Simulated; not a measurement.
InGaAs2, ordered on the zincblende lattice (P-4m2) with 8 atoms a cell, relaxed with r2SCAN. The symmetry is P-4m2 (No. 115, tetragonal); a = 4.156 Å, c = 11.821 Å in the conventional setting, 25.52 Å³ an atom. Around Ga lie 4 As at 2.48–2.49 Å; around As lie 4 Ga at 2.49 Å; around As lie 2 Ga at 2.48 Å and 2 In at 2.62 Å; around In lie 4 As at 2.61–2.62 Å; around As lie 4 In at 2.61 Å.

```cif
data_structure
_symmetry_space_group_name_H-M 'P 1'
_symmetry_Int_Tables_number 1
_cell_length_a 4.1561
_cell_length_b 4.1561
_cell_length_c 11.8212
_cell_angle_alpha 90.000
_cell_angle_beta 90.000
_cell_angle_gamma 90.000
_cell_volume 204.19
loop_
_atom_site_label
_atom_site_type_symbol
_atom_site_fract_x
_atom_site_fract_y
_atom_site_fract_z
_atom_site_occupancy
Ga1 Ga 0.50000 0.00000 0.88400 1
As1 As 0.50000 0.50000 0.00000 1
Ga2 Ga 0.00000 0.50000 0.11600 1
As2 As 0.00000 0.00000 0.23086 1
In1 In 0.50000 0.00000 0.36598 1
As3 As 0.50000 0.50000 0.50000 1
In2 In 0.00000 0.50000 0.63402 1
As4 As 0.00000 0.00000 0.76914 1
```

3 runs of a PAW code on this cell differ in the functional (and in the settings that go with it). Levels are in eV from each run's valence top; v1 is the last filled band, c1 the first empty one.

Run A, mean stress 0.0 GPa (compression positive):
```tsv
point	v5	v3	v1	c1	c2	c3
Γ	-1.46	-0.12	0.00	0.34	1.64	1.71
X	-1.50	-1.11	-0.78	1.13	1.15	2.91
M	-3.15	-2.55	-2.54	1.77	1.77	2.10
```

Run B, mean stress +2.5 GPa (compression positive):
```tsv
point	v5	v3	v1	c1	c2	c3
Γ	-1.42	-0.12	0.00	0.00	1.37	1.44
X	-1.44	-1.08	-0.76	0.78	0.80	2.56
M	-3.06	-2.46	-2.46	1.49	1.49	1.82
```

Run C, mean stress +0.3 GPa (compression positive):
```tsv
point	v5	v3	v1	c1	c2	c3
Γ	-1.54	-0.10	0.00	0.70	1.97	2.10
X	-1.56	-1.15	-0.83	1.49	1.51	3.36
M	-3.30	-2.68	-2.67	2.06	2.06	2.47
```

Question: Match the runs to PBE, r2SCAN, HSE06.

Answer: A is r2SCAN, B is PBE, C is HSE06. In order of the gap: PBE 0, r2SCAN 0.34, HSE06 0.70 eV. The stress vanishes for r2SCAN, which relaxed the cell.

No spin polarisation. The prototype was imposed, so other structures may be more stable.

No spin-orbit coupling is included; it can move band edges with weight on the heavy atoms by tenths of an eV.

The program warns that its thresholds are loose for a hybrid's stress.

The meshes of the hybrids are coarse, so their gaps aren't converged to the digits shown.

Wall time of the runs with 8 atoms in the input: r2SCAN single point, 18 s; PBE band structure, 27 s; PBE relaxation, 47 s; r2SCAN relaxation, 73 s; HSE06 single point, 3.2 min. They ran on 4 threads of Arm Neoverse V2. Launch command: `dft run input.yaml --threads 4 --pin off --max-ram 6451MiB --backend cpu --events-out ev --progress --plain --runs-dir out`. This isn't a like-for-like benchmark. The hosts were shared, so the times are rough. The program was a development build.
